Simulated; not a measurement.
An input:

```yaml
crystal:
  lattice:
    - [14.0, 0.0, 0.0]
    - [0.0, 14.4, 0.0]
    - [0.0, 0.0, 14.8]
  atoms:
    - { symbol: Sb, position: [0.5, 0.5, 0.5], spin: 3.0 }
  symmetry: { detect: false, time_reversal: true }
hamiltonian:
  xc: pbe
  pseudopotentials:
    kind: paw
    paw:
      Sb: "pseudopotentials/Sb.paw"
basis:
  ecutwfc: 420
  fft_grid_basis: typed
kpoints:
  mp_grid: { grid: [1, 1, 1], shift: [0, 0, 0] }
magnetization:
  spin_polarized: true
scf:
  occupations: { method: fermi_dirac, width: 0.01 }
output:
  write_density: true
  write_potential: true
  elf: true
  volumetric_format: npy
```

and its output:

```
Engine: dft, aarch64-unknown-linux-gnu
Pseudopotentials: kind: paw
Pseudopotential: Sb, paw, valence charge 15, recommended cutoff 420 eV (normal) 
Functional definition: PBE
  parameter kappa = 0.804
  parameter beta = 0.06672455060314922
  exchange = pbe_x(kappa = kappa, mu = beta*pi^2/3)
  correlation = pbe_c(beta = beta)
Crystal: 1 atoms, lattice volume = 2983.680 Å³
Basis set: ecut = 420 eV, 58327 PW (Γ)
Bands: 13, of which v1, the nominal top of the filled ones, is band 8 counted from 1 (7 counted from 0)
Symmetry: 1 space group operations
k-points: 1
Non-local potential: Sb, projectors of the file, l = 0: 2, l = 1: 2, l = 2: 2, l = 3: 2
PAW form: soft (Blöchl's): semilocal exchange-correlation on the pseudo side does not see the compensation charge
PAW one-centre angular grid: Sb, 590 points (default); XC on 64 Gauss nodes
Initial density: superposition of atomic densities (neutral atoms: chi_scale 0, normalization atom)
Starting moments: Σ|m| = 3 μB on 1 of 1 site
Initial wavefunctions: pseudopotential atomic-orbital guess
Functional: x = pbe(κ = 0.804, μ = 0.2195149727645171), c = pbe(β = 0.06672455060314922)
iter 1 solved again at ethr=2.66e-5 eV; its pass at ethr=3.10e-3 eV (dr2=3.98e-3 eV) is discarded
SCF iter   1: F=—  HF=-6480.430187 eV  |F-HF|=—  |Δ(HF+E_count)|=         —  Δρ=1.48e-2 (↑1.48e-2 ↓1.48e-2)  dr2=5.41e-3  dr2_m=5.99e0  M=3.000 μB ∫|m|=3.000 μB  β_m=0.30  ethr=2.66e-5  ⟨swp⟩=6.0  Hψ=284  notcnv=0
eigensolver tolerance schedule calibrated: the retry pair's looser diagonalisation under-reported the residual by θ = 0.26 (0.13/decade); ethr = c·dr2/N_el runs at the constant in force after the calibration composes with the one it found (an armed cap, an earlier calibration), c = 6.1e-2
spin=Collinear: Resta preconditioning applied to the charge; magnetization (m = ρ↑ − ρ↓) channel mixes plain (no charge-response kernel on spin).
SCF iter   2: F=—  HF=-6481.103332 eV  |F-HF|=—  |Δ(HF+E_count)|=   6.73e-1  Δρ=1.05e-2 (↑1.05e-2 ↓1.05e-2)  dr2=1.78e-3  dr2_m=3.01e0  M=3.000 μB ∫|m|=3.000 μB  β_m=1.00  ethr=2.21e-5  ⟨swp⟩=5.0  Hψ=79  notcnv=0
spin-set hold released at iteration 2 (site moments show no strong build): the magnetisation degrees of freedom join the quasi-Newton model from the next iteration; the mixer history was kept
SCF iter   3: F=—  HF=-6481.175399 eV  |F-HF|=—  |Δ(HF+E_count)|=   7.21e-2  Δρ=2.34e-4 (↑2.34e-4 ↓1.81e-4)  dr2=7.37e-4  dr2_m=1.13e-3  M=3.000 μB ∫|m|=3.000 μB  β_m=0.30  ethr=7.27e-6  ⟨swp⟩=7.5  Hψ=107  notcnv=0  defer=3
SCF iter   4: F=—  HF=-6481.796362 eV  |F-HF|=—  |Δ(HF+E_count)|=   6.21e-1  Δρ=1.08e-4 (↑1.08e-4 ↓4.46e-5)  dr2=3.18e-4  dr2_m=1.20e-4  M=3.000 μB ∫|m|=3.000 μB  β_m=0.51  ethr=3.01e-6  ⟨swp⟩=5.5  Hψ=88  notcnv=0  defer=3
SCF iter   5: F=—  HF=-6481.796460 eV  |F-HF|=—  |Δ(HF+E_count)|=   9.89e-5  Δρ=5.45e-5 (↑5.45e-5 ↓1.78e-5)  dr2=4.71e-5  dr2_m=3.03e-5  M=3.000 μB ∫|m|=3.000 μB  β_m=0.73  ethr=1.30e-6  ⟨swp⟩=2.0  Hψ=42  notcnv=0  defer=3
SCF iter   6: F=—  HF=-6481.796536 eV  |F-HF|=—  |Δ(HF+E_count)|=   7.51e-5  Δρ=1.18e-5 (↑1.18e-5 ↓6.70e-6)  dr2=1.18e-5  dr2_m=3.95e-7  M=3.000 μB ∫|m|=3.000 μB  β_m=0.65  ethr=1.92e-7  ⟨swp⟩=3.0  Hψ=42  notcnv=0  defer=3
SCF iter   7: F=—  HF=-6481.796529 eV  |F-HF|=—  |Δ(HF+E_count)|=   6.93e-6  Δρ=1.13e-6 (↑1.13e-6 ↓3.45e-7)  dr2=2.52e-8  dr2_m=5.90e-9  M=3.000 μB ∫|m|=3.000 μB  β_m=0.83  ethr=4.08e-10  ⟨swp⟩=13.0  Hψ=189  notcnv=0
SCF iter   8: F=-6481.796529 eV  HF=-6481.796529 eV  |F-HF|=2.14e-9  |Δ(HF+E_count)|=   3.48e-8  Δρ=1.96e-7 (↑1.96e-7 ↓3.84e-8)  dr2=8.10e-10  dr2_m=3.11e-10  M=3.000 μB ∫|m|=3.000 μB  ethr=1.03e-10  ⟨swp⟩=7.5  Hψ=96  notcnv=0
SCF 1 converged in 8 iterations: F = -6481.796529 eV  dr2 = 8.10e-10
iteration 8: the least curvature of the free energy that was read at this close is 0.790 (0.977 in the run's own bands): not negative
WARN: The output density's exchange-correlation potential varies sharply where the density is thin. Do not read a vacuum level from v_tot or v_xc, or from such a field of the output density. On a cell that repeats whose density bears no net charge and no dipole along the vacuum's axis use v_es (v_loc + v_h of the components); under efield.dipole_correction with no amplitude use v_es + v_field, which holds any external_charges[].barrier, or the levels of the report's work_function block, which leave it out; under a non-zero efield.amplitude the vacuum is tilted and has no level; on a cell that repeats and bears such a dipole with no correction it is tilted too, and efield.dipole_correction with no amplitude gives each side of its ramp a level where efield: is served; in a cell that repeats whose density bears a net charge (total_charge, or a fill off its count) it is curved and has none; of a slab under crystal.periodic whose density bears no net charge use v_es, which has a level on each side, short of where the two are joined; of another it falls or rises all the way out and has none; of a slab beside external_charges read slab_vacuum_level instead, which it has where they leave it neutral. The grid or the basis barely resolves most such structure, and the values can differ between equally converged runs; as a rule a tighter scf.convergence.dr2_threshold does not remove it. Where the density itself ripples (under the LDA too) a higher basis.ecutwfc lessens it. The files hold the spikes' plane waves up to the density's cutoff. Files: v_tot_of_output_density and the like, and their columns of v_z.tsv (output.write_potential); v_xc_of_output_density and the like, and their columns of v_comp_z.tsv (output.write_potential_components). Measured: with its Gaussian average of σ = 0.25 Å subtracted twice, the exchange-correlation potential is over 0.1 eV at 5578 of the grid points where the equally averaged density (valence and model cores) is under 1e-3 e/Å³, and 5.90 eV at the most among them, at an averaged density of 9.5e-5 e/Å³. The input density's (outcome.potential() and, of a run that writes arrays, v_tot and v_xc) is over 0.1 eV, so measured, at 5663 points of its own thin density, 5.90 eV at the most. See output.write_potential in the manual, Limitations
SCF converged after 8 iterations
Magnetization: 3.0000 μB (9.0000 up, 6.0000 down)
Absolute magnetization: 3.0085 μB (∫|ρ↑−ρ↓|, with the PAW one-centre terms)
Spin contamination: 0.0009 ħ² per cell (⟨S²⟩ above its minimum at these occupations)
Per-site moments (μB) at R_I (Å): [(2.9999665124183137, 5.775)]
Free energy (F): -6481.796529 eV
Harris-Foulkes:  -6481.796529 eV  (|F-HF|=2.14e-9)
Internal energy: -6481.796529 eV  (E = F + TS)
E sigma→0 (E₀):  -6481.796529 eV
Fermi energy:    -4.350185 eV
--- Per-component energies (eV) ---
  E_band       = -371.322908
  E_kinetic    = 205.441440
  E_local      = -3685.289199  (includes V_loc(G=0)·N_el)
  E_nonlocal   = 361.005799
  E_hartree    = 1666.645180
  E_xc         = -136.515119
  E_vxc        = -93.471072  (∫ρ·V_xc dr)
  E_paw        = -4574.064823  (= ΣΔE_a)
  E_vpaw       = -492.299313  (= ΣTr[D̂ρ^β])
  E_aug_tail   = -0.000002  (compensation charges beyond the density's cutoff)
  E_ewald      = -319.019804
  E_smearing   = -0.000000  (= −TS)
  E_closure    = -0.000000  (closes the sum)
  Σ components = -6481.796529   (vs F -6481.796529, Δ=0.00e0)
--- Band table (eV) ---
  k-point 0 ↑: bands = ["-33.2012", "-33.2012", "-33.2012", "-33.2012", "-33.2012", "-13.2770", "-5.3187", "-5.3187", "-5.3187", "-0.5356", "0.4064", "0.4306", "0.4590"]
  k-point 0 ↓: bands = ["-32.9273", "-32.9273", "-32.9273", "-32.9273", "-32.9273", "-11.4472", "-3.3817", "-3.3817", "-3.3816", "0.0516", "0.7245", "0.8018", "0.8078"]
```

Launched by

```sh
dft run input.yaml --threads 4 --pin off --max-ram 8192MiB --backend cpu --events-out ev --progress --plain --runs-dir out
```

On 4 threads of Arm Neoverse V1 (shared host) this took about 11 s of wall time and 41 s of CPU time, with 1.6 GiB at the peak.
